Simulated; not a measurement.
Theory: DFT PBE, scalar-relativistic, plane waves, PAW, and for the lanthanide a 4f-in-core norm-conserving potential. Settings: cutoff 690 eV, Γ-centred meshes spaced at most about 0.3 Å⁻¹ (2π included), Gaussian smearing. No spin polarisation.

Temperature and zero-point effects are left out.

Two forms of NaTbBr₄ were relaxed alike.

A.

Space group P4/mmm (No. 123). a = 4.981 Å, b = 4.981 Å, c = 7.301 Å, α = 90.00°, β = 90.00°, γ = 90.00°
```csv
atom,site,symmetry,x,y,z
Na,1a,4/mmm,0.0000,0.0000,0.0000
Tb,1d,4/mmm,0.5000,0.5000,0.5000
Br,4i,2mm.,0.5000,0.0000,0.7339
```

B.

Space group C2 (No. 5). a = 8.280 Å, b = 6.889 Å, c = 8.223 Å, α = 90.00°, β = 115.55°, γ = 90.00°
```
atom  site  symmetry       x       y       z
  Na    2b         2  0.5000  0.5842  0.5000
  Tb    2a         2  0.0000  0.4014  0.0000
  Br    4c         1  0.7600  0.7304  0.8971
  Br    4c         1  0.7224  0.7732  0.3446
```

Task: Which form is favoured at zero pressure, and by what margin per atom?

Result: B is lower, by 59 meV/atom. A has space group P4/mmm (No. 123), 30.2 Å³/atom and a gap of 2.39 eV on its mesh; B has space group C2 (No. 5), 35.3 Å³/atom and a gap of 3.65 eV. Counting Br atoms around Na and Tb (those within 1.25 times the shortest such distance or 1.15 times the sum of covalent radii, 1.27 where that leaves under three), A has Na 8, Tb 8 and B has Na 6, Tb 6. The lower one is the more open, so pressure narrows the difference. In A, around Na lie 8 Br at 3.16 Å; Tb has 8 Br at 3.02 Å; Br has 2 Tb at 3.02 Å, 2 Na at 3.16 Å, 5 Br at 3.42–3.52 Å and 1 Br at 3.89 Å. In B, Na is surrounded by 4 Br at 2.96–3.00 Å and 2 Br at 3.20 Å; Tb is surrounded by 6 Br at 2.77–2.89 Å; Br on its first site has 2 Tb at 2.88–2.89 Å and 1 Na at 3.20 Å; 1 more site not described. Origin: A, invented; B, invented, then shaken at random and relaxed again. Shaken at random and relaxed again, A falls into B, 59 meV/atom lower, so it is a saddle point or a shallow minimum.

Kohn–Sham gaps at this level usually fall short of measured ones. Cells without such a test can be saddle points.

The lanthanide is trivalent by construction, without f bands, f moments or other valences.
